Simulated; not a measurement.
**Os/LiH/Al: conductance against the thickness of the layer**

Wanted: T(E), the conductance and its decay constant for Os/LiH/Al. The lower electrode is Os hcp(0001), the upper one Al fcc(111); the barrier is LiH rock salt(111) (Li and Li faces). In the first transport cell, after relaxation, the nearest pair of electrode and barrier is Os–Li at 2.61 Å, along the normal, at the lower face and Al–Li at 2.71 Å, along the normal, at the upper one. All share a net of side 2.835 Å, which strains the lower electrode by +3.1 %, the upper one by -0.8 % and the barrier by +0.0 %, against typed lattice constants near PBE's. The first steps treat the bulk electrodes alone.

Calculated with an electronic-structure code; PBE DFT, plane waves, PAW files, in the first sound run; inputs show where later runs differ.

Most raw output is cut from this account.

### Step 1. The structure

It takes space group P6_3/mmc (No. 194, hexagonal). Conventional cell: a = 2.835 Å, b = 2.835 Å, c = 4.256 Å, α = 90.00°, β = 90.00°, γ = 120.00°. Nearest to Os lie 12 Os at 2.68 to 2.83 Å.

### Step 2. Layer spacing of the electrode, 2 atoms, electrode Os hcp(0001)

The electrode is held to the junction's net and relaxed along the normal; its spacing is used for the ideal lead layers.

input.yaml

```yaml
crystal:
  lattice:
    - [2.835, 0.0, 0.0]
    - [-1.4175, 2.4551820197, 0.0]
    - [0.0, 0.0, 4.2558818182]
  atoms:
    - { symbol: Os, position: [0.0, 0.0, 0.0] }
    - { symbol: Os, position: [0.3333333333, 0.6666666667, 0.5] }
kpoints:
  mp_grid: { grid: [18, 18, 7] }
scf:
  occupations: { method: fermi_dirac, width: 0.1 }
  max_iter: 150
hamiltonian:
  xc: pbe
relax:
  f_tol: 0.01
  max_steps: 40
  cell: { fix: [a, b, angles] }
```

The run is started by

```bash
$ dft run input.yaml --threads 4 --pin off --max-ram 10240MiB --backend cpu --events-out ev --progress --plain --runs-dir out
```

It took 5.4 s on 4 threads of Arm Neoverse V2, shared host; peak memory 0.36 GiB; 18 s of CPU time.

Relaxation path:

```tsv
step	energy less that of the first step (eV)	largest force component (eV/Å)	pressure (GPa)	volume (Å³)
1	0.0000	0.0000	-11.33	29.62
2	0.0036	0.0000	-16.66	30.05
3	-0.0019	0.0000	-13.46	29.79
4	-0.0019	0.0000	-13.40	29.78
5*	-0.0020	0.0000	-13.40	29.78
```

Relaxation steps marked * repeat the geometry before them on a plane-wave basis chosen anew for their cell, so energy and pressure can jump there. Relaxation step 2 was tried and not accepted.

The run keeps the 24 symmetry operations that it works with, so distortions that break them were not tested.

```tsv
conventional cell, symmetrised	before	after	change
a (Å)	2.835	2.835	-0.0 %
b (Å)	2.835	2.835	-0.0 %
c (Å)	4.256	4.279	+0.5 %
volume (Å³/atom)	14.81	14.89	+0.5 %
```

Final coordinates:

```xyz
2
Lattice="2.8350 0.0000 0.0000 -1.4175 2.4552 0.0000 0.0000 0.0000 4.2787" Properties=species:S:1:pos:R:3 pbc="T T T"
Os    0.0000    0.0000    0.0000
Os    0.0000    1.6368    2.1393
```

Numbers from this step:

```yaml
free_energy: -22769.0006 eV
fermi_energy: 24.17 eV
pressure: -13.40 GPa
```

The cell grew by 0.5 % in volume.

### Step 3. The strained electrode, 3 atoms, electrode Al fcc(111)

System of this step: Al. Symmetry: R-3m, No. 166, trigonal system. The conventional cell has a = 2.835 Å, b = 2.835 Å, c = 7.035 Å, α = 90.00°, β = 90.00°, γ = 120.00°. Nearest to Al lie 12 Al at 2.83 to 2.86 Å.

input.yaml, the sections that differ from step 2:

```yaml
crystal:
  lattice:
    - [2.835, 0.0, 0.0]
    - [-1.4175, 2.4551820197, 0.0]
    - [0.0, 0.0, 7.0347125518]
  atoms:
    - { symbol: Al, position: [0.0, 0.0, 0.0] }
    - { symbol: Al, position: [0.3333333333, 0.6666666667, 0.3333333333] }
    - { symbol: Al, position: [0.6666666667, 0.3333333333, 0.6666666667] }
kpoints:
  mp_grid: { grid: [18, 18, 4] }
# scf, hamiltonian, relax: as in step 2
```

Run time: 4.1 s. Hardware: 4 threads; peak memory 0.37 GiB; 14 s of CPU time.

Relaxation path:

```tsv
step	energy less that of the first step (eV)	largest force component (eV/Å)	pressure (GPa)	volume (Å³)
1	0.0000	0.0000	0.87	48.96
2	-0.0004	0.0000	1.22	48.76
3	-0.0004	0.0000	1.17	48.78
4*	-0.0004	0.0000	1.17	48.78
```

Relaxation steps marked * repeat the geometry before them on a plane-wave basis chosen anew for their cell, so energy and pressure can jump there.

The run keeps the 36 symmetry operations that it works with, so distortions that break them were not tested.

```tsv
conventional cell, symmetrised	before	after	change
a (Å)	2.835	2.835	-0.0 %
b (Å)	2.835	2.835	-0.0 %
c (Å)	7.035	7.009	-0.4 %
volume (Å³/atom)	16.32	16.26	-0.4 %
```

The relaxed structure:

```cif
data_structure
_symmetry_space_group_name_H-M 'P 1'
_symmetry_Int_Tables_number 1
_cell_length_a 2.8350
_cell_length_b 2.8350
_cell_length_c 7.0085
_cell_angle_alpha 90.000
_cell_angle_beta 90.000
_cell_angle_gamma 120.000
_cell_volume 48.78
loop_
_atom_site_label
_atom_site_type_symbol
_atom_site_fract_x
_atom_site_fract_y
_atom_site_fract_z
_atom_site_occupancy
Al1 Al 0.00000 0.00000 0.00000 1
Al2 Al 0.33333 0.66667 0.33333 1
Al3 Al 0.66667 0.33333 0.66667 1
```

This step gave:

```yaml
free_energy: -1612.5300 eV
fermi_energy: 8.100 eV
pressure: 1.172 GPa
```

The cell shrank by 0.4 % in volume.

### Step 4. Relaxing the interfaces

System of this step: Os/LiH/Al. The cell holds 17 atoms: 4 Os, 5 Li, 4 H and 4 Al. Its edges and angles: a = 2.835 Å, b = 2.835 Å, c = 43.990 Å, α = 90.0°, β = 90.0°, γ = 120.0°. Vacuum lies along c.

The starting distances are typed guesses, too rough for a quantity that is exponential in distance. A short slab in vacuum serves: only the barrier and the layers next to it are taken over, and later cells can add or drop layers in the barrier's middle. The dipole correction removes the field that unlike faces would set up across the vacuum.

input.yaml

```yaml
crystal:
  lattice:
    - [2.835, 0.0, 0.0]
    - [-1.4175, 2.4551820197, 0.0]
    - [0.0, 0.0, 43.99037256]
  atoms:
    - { symbol: Os, position: [0.33333333, 0.66666667, 0.1818579733] }
    - { symbol: Os, position: [0.0, 0.0, 0.230230851] }
    - { symbol: Os, position: [0.33333333, 0.66666667, 0.2786037286] }
    - { symbol: Os, position: [0.0, 0.0, 0.3269766062] }
    - { symbol: Li, position: [0.0, 0.0, 0.3899449295] }
    - { symbol: H, position: [0.33333333, 0.66666667, 0.4162627257] }
    - { symbol: Li, position: [0.66666667, 0.33333333, 0.4425805219] }
    - { symbol: H, position: [0.0, 0.0, 0.4688983181] }
    - { symbol: Li, position: [0.33333333, 0.66666667, 0.4952161143] }
    - { symbol: H, position: [0.66666667, 0.33333333, 0.5215339106] }
    - { symbol: Li, position: [0.0, 0.0, 0.5478517068] }
    - { symbol: H, position: [0.33333333, 0.66666667, 0.574169503] }
    - { symbol: Li, position: [0.66666667, 0.33333333, 0.6004872992] }
    - { symbol: Al, position: [0.66666667, 0.33333333, 0.6582272057] }
    - { symbol: Al, position: [0.0, 0.0, 0.711532146] }
    - { symbol: Al, position: [0.33333333, 0.66666667, 0.7648370863] }
    - { symbol: Al, position: [0.66666667, 0.33333333, 0.8181420267] }
kpoints:
  mp_grid: { grid: [12, 12, 1] }
scf:
  occupations: { method: fermi_dirac, width: 0.1 }
  max_iter: 150
hamiltonian:
  xc: pbe
efield:
  axis: 3
  dipole_correction: true
relax:
  f_tol: 0.04
  max_steps: 60
output:
  forces: true
```

The job ended after 23 s (4 threads; peak memory 0.9 GiB; 89 s of CPU time).

The steps of the relaxation:

```tsv
step	energy less that of the first step (eV)	largest force component (eV/Å)
1	0.0000	0.7103
2	-0.0479	0.8459
3	-0.0978	0.1535
4	-0.1003	0.0233
```

Forces are held to the 6 operations that the run works with; a distortion that breaks them can't arise in this run.

The atoms that moved most (Å):

```tsv
atom	dx	dy	dz	length
Os1	0.000	0.000	0.164	0.164
Al17	0.000	0.000	0.117	0.117
Li11	0.000	0.000	-0.110	0.110
Os3	0.000	0.000	0.108	0.108
Li13	0.000	0.000	-0.107	0.107
Li9	0.000	0.000	-0.103	0.103
Os2	0.000	0.000	0.101	0.101
Li5	0.000	0.000	-0.097	0.097
```

Final coordinates:

```cif
data_structure
_symmetry_space_group_name_H-M 'P 1'
_symmetry_Int_Tables_number 1
_cell_length_a 2.8350
_cell_length_b 2.8350
_cell_length_c 43.9904
_cell_angle_alpha 90.000
_cell_angle_beta 90.000
_cell_angle_gamma 120.000
_cell_volume 306.19
loop_
_atom_site_label
_atom_site_type_symbol
_atom_site_fract_x
_atom_site_fract_y
_atom_site_fract_z
_atom_site_occupancy
Os1 Os 0.33333 0.66667 0.18558 1
Os2 Os 0.00000 0.00000 0.23254 1
Os3 Os 0.33333 0.66667 0.28105 1
Os4 Os 0.00000 0.00000 0.32838 1
Li5 Li 0.00000 0.00000 0.38773 1
H6 H 0.33333 0.66667 0.41429 1
Li7 Li 0.66667 0.33333 0.44044 1
H8 H 0.00000 0.00000 0.46721 1
Li9 Li 0.33333 0.66667 0.49288 1
H10 H 0.66667 0.33333 0.51988 1
Li11 Li 0.00000 0.00000 0.54535 1
H12 H 0.33333 0.66667 0.57304 1
Li13 Li 0.66667 0.33333 0.59806 1
Al14 Al 0.66667 0.33333 0.65971 1
Al15 Al 0.00000 0.00000 0.71352 1
Al16 Al 0.33333 0.66667 0.76688 1
Al17 Al 0.66667 0.33333 0.82080 1
```

This step gave:

```
free energy  : -48775.6089 eV
Fermi energy : 5.779 eV
```

The largest force component on a free atom ends at 0.023 eV/Å. At one or more of this run's solves the program warned of density in the dipole ramp over its bound, where dipole, forces and levels can be off.

### Step 5. T(E) of the junction

This step: PBE DFT, plane waves, PAW files; ballistic transmission by layer matching between semi-infinite leads.

System of this step: Os/LiH/Al. The cell holds 28 atoms: 11 Os, 5 Li, 4 H and 8 Al. Cell: a = 2.835 Å, b = 2.835 Å, c = 66.295 Å, α = 90.0°, β = 90.0°, γ = 120.0°. Regions: left electrode, 11 atoms (11 Os); barrier, 9 atoms (5 Li and 4 H); right electrode, 8 atoms (8 Al). Vacuum lies along c.

The relaxed core is set between ideal electrode layers (this cell holds 9 atomic planes between the electrodes; where that differs from the relaxed slab, whole periods were copied in or cut out without a new relaxation), which the solver continues as semi-infinite leads. A wide energy window on a coarse mesh (18×18) shows where the Fermi level lies against the barrier's bands; the projected density of states shows how far the metals' states reach in.

input.yaml

```yaml
crystal:
  lattice:
    - [2.835, 0.0, 0.0]
    - [-1.4175, 2.4551820197, 0.0]
    - [0.0, 0.0, 66.295291538]
  atoms:
    - { symbol: Os, position: [0.0, 0.0, 0.1055881924] }
    - { symbol: Os, position: [0.33333333, 0.66666667, 0.137858062] }
    - { symbol: Os, position: [0.0, 0.0, 0.1701279315] }
    - { symbol: Os, position: [0.33333333, 0.66666667, 0.2023978011] }
    - { symbol: Os, position: [0.0, 0.0, 0.2346676707] }
    - { symbol: Os, position: [0.33333333, 0.66666667, 0.2669375402] }
    - { symbol: Os, position: [0.0, 0.0, 0.2992074098] }
    - { symbol: Os, position: [0.33333333, 0.66666667, 0.3314772793] }
[... 16 atom lines left out ...]
    - { symbol: Al, position: [0.0, 0.0, 0.7886949529] }
    - { symbol: Al, position: [0.33333333, 0.66666667, 0.8239339045] }
    - { symbol: Al, position: [0.66666667, 0.33333333, 0.859172856] }
    - { symbol: Al, position: [0.0, 0.0, 0.8944118076] }
kpoints:
  mp_grid: { grid: [12, 12, 1] }
scf:
  occupations: { method: fermi_dirac, width: 0.1 }
  max_iter: 150
hamiltonian:
  xc: pbe
output:
  transmission:
    kmesh: [18, 18]
    e_range: [-2, 3]
    de: 0.1
    leads: [[4, 6], [24, 25]]
  dos: { projected: true, e_range: [-6, 5], de: 0.05 }
  write_potential: true
  write_density: true
  volumetric_format: npy
  elf: true
```

Run time: 2.3 min. Hardware: 4 threads; peak memory 2.3 GiB.

Numbers from this step:

```
free energy                                         : -130617.1818 eV
Fermi energy                                        : 10.56 eV
level to which the leads are filled                 : 0 eV from the Fermi level
transmission at the Fermi level (a spin, zone mean) : 0.02102
channels of the lower lead                          : 1.247
channels of the upper lead                          : 1.336
potential step in the lower lead                    : 39.4 meV
potential step in the upper lead                    : 15.6 meV
```

One spin. Table of transmission, zone mean by energy, zero at the Fermi level:

```tsv
energy (eV)	transmission, zone mean
-2.00	3.0e-4
-1.80	1.9e-4
-1.70	1.8e-4
-1.50	2.5e-4
-1.30	4.7e-4
-1.10	1.8e-4
-1.00	4.8e-4
-0.80	8.1e-4
-0.60	9.0e-4
-0.40	8.5e-4
-0.30	0.00133
-0.10	0.00475
0.00	0.0210
0.10	0.00930
0.20	0.0192
0.40	0.0127
0.60	0.0558
0.80	0.00811
0.90	0.00461
1.10	0.00737
1.30	0.0432
1.40	0.0783
1.60	0.125
1.80	0.150
2.00	0.237
2.10	0.247
2.30	0.275
2.50	0.323
2.70	0.393
2.80	0.462
2.90	0.489
3.00	0.449
```

One spin. Table of open channels, zone mean by energy, zero at the Fermi level:

```tsv
energy (eV)	lower lead	upper lead
-2.00	1.45	1.10
-1.90	1.47	1.05
-1.70	1.47	1.09
-1.60	1.40	1.12
-1.50	1.34	1.10
-1.30	1.25	1.17
-1.20	1.33	1.19
-1.10	1.22	1.21
-0.90	1.38	1.23
-0.80	1.45	1.21
-0.60	1.32	1.28
-0.50	1.30	1.24
-0.40	1.30	1.26
-0.20	1.36	1.28
-0.10	1.19	1.28
0.00	1.25	1.34
0.20	1.28	1.34
0.30	1.19	1.37
0.40	1.19	1.45
0.60	1.48	1.48
0.70	1.35	1.48
0.80	1.30	1.47
1.00	1.15	1.52
1.10	1.26	1.58
1.20	1.63	1.54
1.40	1.96	1.50
1.50	1.82	1.56
1.60	1.83	1.63
1.80	2.02	1.65
1.90	1.65	1.65
2.10	1.95	1.67
2.20	1.81	1.71
2.30	1.68	1.69
2.50	0.991	1.74
2.60	0.954	1.80
2.70	0.833	1.80
2.90	0.759	1.89
3.00	0.741	1.93
```

Transmission over k1 and k2. At 0.0000 eV from the Fermi level; zeros and values more than six decades under the largest are shown at that floor.

log10 of the mean of each cell; the least values stand at a floor. Values, 12 rows by 16 columns:
```
-0.5 -1.9 -3.4 -3.3 -5.2 -5.5 -3.3 -3.4 -1.3 -0.6 -2.9 -4.4 -5.4 -5.3 -4.4 -2.8
-3.3 -3.2 -3.5 -4.0 -4.2 -4.1 -4.0 -3.7 -4.3 -3.2 -3.2 -4.2 -5.4 -6.3 -6.2 -4.6
-2.2 -5.2 -4.6 -3.9 -3.3 -3.2 -3.3 -3.2 -3.7 -3.7 -4.4 -2.7 -2.5 -3.1 -5.8 -5.5
-2.7 -5.5 -4.4 -3.5 -3.2 -3.3 -3.3 -3.3 -3.3 -3.2 -3.6 -4.4 -2.9 -3.1 -4.3 -4.3
-0.8 -3.2 -3.8 -3.5 -3.2 -3.3 -3.6 -3.7 -3.7 -3.4 -3.3 -3.4 -3.8 -3.2 -3.1 -0.8
-0.6 -1.9 -3.9 -4.0 -3.3 -3.3 -3.5 -3.9 -3.0 -3.7 -3.4 -3.2 -3.5 -3.9 -3.9 -0.8
-0.5 -0.6 -3.2 -3.4 -3.6 -3.3 -3.3 -3.5 -3.8 -3.8 -3.5 -3.3 -3.2 -3.6 -3.5 -3.3
-3.3 -3.1 -3.4 -3.6 -4.5 -3.8 -3.3 -3.3 -3.4 -3.5 -3.4 -3.3 -3.3 -3.6 -4.5 -3.5
-2.2 -5.2 -5.5 -2.7 -2.5 -3.1 -4.1 -3.4 -3.3 -3.2 -3.2 -3.2 -3.3 -3.7 -4.6 -5.3
-2.7 -5.2 -6.3 -6.3 -2.9 -3.1 -3.3 -3.4 -4.6 -3.6 -3.6 -3.6 -3.9 -6.3 -3.5 -3.2
-0.8 -3.2 -4.8 -5.6 -5.5 -4.3 -2.9 -0.8 -2.1 -3.3 -3.6 -5.8 -5.0 -3.3 -3.6 -2.1
-0.5 -0.6 -3.3 -2.7 -2.3 -2.8 -2.9 -0.4 -0.8 -0.6 -3.2 -2.7 -2.3 -2.7 -3.2 -0.5
```
Columns: k1 (b1) from -0.5 to 0.444; rows upwards: k2 (b2) from -0.5 to 0.444.

Open channels of the lower lead over k1 and k2. At 0.0000 eV from the Fermi level.

Values, 12 rows by 16 columns, each cell a mean:
```
1.15 2.04 1.00 1.00 0.81 0.67 0.93 1.00 2.19 1.00 1.00 1.00 1.00 1.00 1.00 1.00
1.00 1.00 1.00 0.70 0.52 0.67 0.93 0.41 1.00 1.00 1.00 1.00 1.00 1.00 1.00 1.00
1.00 0.93 0.56 0.78 1.70 2.00 2.00 2.00 1.26 0.74 0.89 0.81 1.00 1.00 1.00 1.00
1.00 0.78 0.33 1.44 2.00 2.00 2.00 2.00 2.00 1.93 1.33 0.52 0.70 1.00 1.00 1.00
1.00 1.00 0.89 1.26 2.00 2.00 2.00 2.00 2.00 2.00 2.00 1.70 0.96 0.89 1.00 1.00
2.33 2.04 0.89 0.96 1.70 2.00 2.00 2.00 2.59 2.00 2.00 2.00 1.26 0.89 1.00 2.19
1.00 1.00 1.00 0.70 1.07 1.89 2.00 2.00 2.00 2.00 2.00 2.00 2.00 0.89 0.85 1.00
1.00 1.00 1.00 1.00 0.63 1.00 1.85 2.00 2.00 2.00 2.00 2.00 2.00 1.33 0.48 0.93
1.00 1.00 1.00 1.00 1.00 0.56 0.85 1.30 1.70 2.00 2.00 2.00 1.81 1.00 0.41 0.93
1.00 1.00 1.00 1.00 1.00 1.00 1.00 0.70 0.96 0.81 1.33 1.33 0.78 0.56 0.93 1.00
1.00 1.00 1.00 1.00 1.00 1.00 1.00 1.00 1.59 1.00 0.78 0.33 0.70 1.00 1.00 1.59
2.19 1.00 1.00 1.00 1.00 1.00 1.00 1.00 2.78 1.00 1.00 1.00 1.00 1.00 1.00 1.59
```
Columns: k1 (b1) from -0.5 to 0.444; rows upwards: k2 (b2) from -0.5 to 0.444.

Open channels of the upper lead over k1 and k2. At 0.0000 eV from the Fermi level.

Ten even steps from '_' (0.00) to '@' (3.00):
```
**--****------****--********--******
********--------**********@@----@@**
--****--------------****--**--__--**
------------------------------------
------------------------------**@@**
--------------------------------****
****--------------------------******
******------------------------******
**--**--------------------------**--
********------------------------****
********--------------------------**
--****------------------------------
--**@@**----------------------------
------------------------------------
--**--__--**--****--------------****
****@@----@@**********--------******
********--********--****------****--
******--------**********--------****
```
Columns: k1 (b1) from -0.5 to 0.444; rows upwards: k2 (b2) from -0.5 to 0.444.

Projected DOS an atom over height of the atomic layer and energy from the Fermi level. Layers: Os Os Os Os Os Os Os Os Os Os Os Li H Li H Li H Li H Li Al Al Al Al Al Al Al Al; projections on atoms miss part of the total, and the computed bands can run out at the top of the range; a column is the mean of 2 neighbouring layers, the last of those left over.

Ten even steps from '0' (0.00 states/eV) to '9' (1.88 states/eV), each cell a mean:
```
00000000000000
00000000000000
00000000001111
11111100002222
11112110002222
35665211102222
88788300001111
65555200002222
63444200002112
43333200002112
53333200002122
43333300002222
65555300001111
86766300001111
96667700002222
67776300001111
67777301001111
44444211101111
67777311111111
45555211111111
44444211111111
55556211111111
```
Columns: height of the atomic layer (Å) from 8.07 to 58.1 (not evenly spaced); rows upwards: energy from the Fermi level (eV) from -6 to 5.

Electrostatic potential energy in the ca plane at fractional y = 1.000, with atoms of Os and Li and H and Al within 0.2 Å of it. With pseudopotentials it is smooth inside the atoms' cores, unlike the true potential.

Values in eV, 5 rows by 16 columns, each cell a mean:
```
  9   1 -40 -12   9   7 -34 -23   8 -12   8  11   5   5  11   7
 -5   7  -6   5  -3   4  -3   2  11   8  11   9  10  10   9  10
-14   6   8   9 -11   0   9  10  12  11  11   8   9   9   8  11
  1   6 -19   0   2   6 -14  -6  11   4  10  10  10  10  10  10
 11   0 -44 -16  10   7 -38 -28   6 -19   7  11  -1  -1  11   5
```
Columns run along c (16.0 Å, from fractional 0.33 to 0.57 of the cell; values clipped at the 3rd and 97th percentile), rows up along a (2.8 Å). Atoms in or near the plane, at fractional coordinates: Os at (0.36, 0.00), Os at (0.43, 0.00), Li at (0.47, 0.00), H at (0.52, 0.00).

Valence density in the ca plane at fractional y = 1.000, with atoms of Os and Li and H and Al within 0.2 Å of it. It is the smooth field of the valence electrons, not physical close to the nuclei.

Ten steps, logarithmic in the rise over the least value, from '0' (0.1 e/Å³) to '9' (7.8 e/Å³), each cell a mean:
```
79996433333589985213784000001354310000278500
67875334433468864210231000001233200000023100
45543345543345542100000111000111000011100011
33333346653333332100001121100000000112100012
34433345653334432100000111000000000111100011
56764334443456653110010110000122100011011001
79986433333589974212663000001344210000156400
89997433333699995314996000002465310000389700
```
Columns run along c (16.0 Å, from fractional 0.35 to 0.60 of the cell), rows up along a (2.8 Å). Atoms in or near the plane, at fractional coordinates: Os at (0.36, 0.00), Os at (0.43, 0.00), Li at (0.47, 0.00), H at (0.52, 0.00), Li at (0.57, 0.00).

ELF in the ca plane at fractional y = 1.000, with atoms of Os and Li and H and Al within 0.2 Å of it. It is the smooth field of the valence electrons, not physical close to the nuclei.

Ten even steps from '0' (0.20 × 1e-1) to '9' (9.98 × 1e-1), each cell a mean:
```
56564232223365563311793000028999961000079400
35653332223345642320110132104999820132001013
22323323322323322331002675100465200367410157
33333223422333333332115896100011000389721379
32223223322322333332014886100132000388620278
24432322223334432330000454102788510255200035
46663332223356653320461011017999941111045101
55364233222364464312895000038999961000199500
```
Columns run along c (16.0 Å, from fractional 0.35 to 0.60 of the cell), rows up along a (2.8 Å). Atoms in or near the plane, at fractional coordinates: Os at (0.36, 0.00), Os at (0.43, 0.00), Li at (0.47, 0.00), H at (0.52, 0.00), Li at (0.57, 0.00).

At the Fermi level the transmission is 0.021, as a zone mean for one spin on this coarse mesh. At the Fermi level the layers of this cell's barrier hold from 0.0015 to 0.077 states an eV and atom. In the worse lead the potential repeats within 39 meV, which the program flags as too much for a lead, so G carries that doubt.

(Continued in part 2 of 3.)

[Logs are printed without paths, hosts, clocks, repeated set-up lines and the standing remarks that a program may print on its own settings, such as how far it seeks lower states.]

[Hosts, paths, dates, database ids (printed as entryN), source tags and the programs' standing remarks are cut or masked in the printed files.]
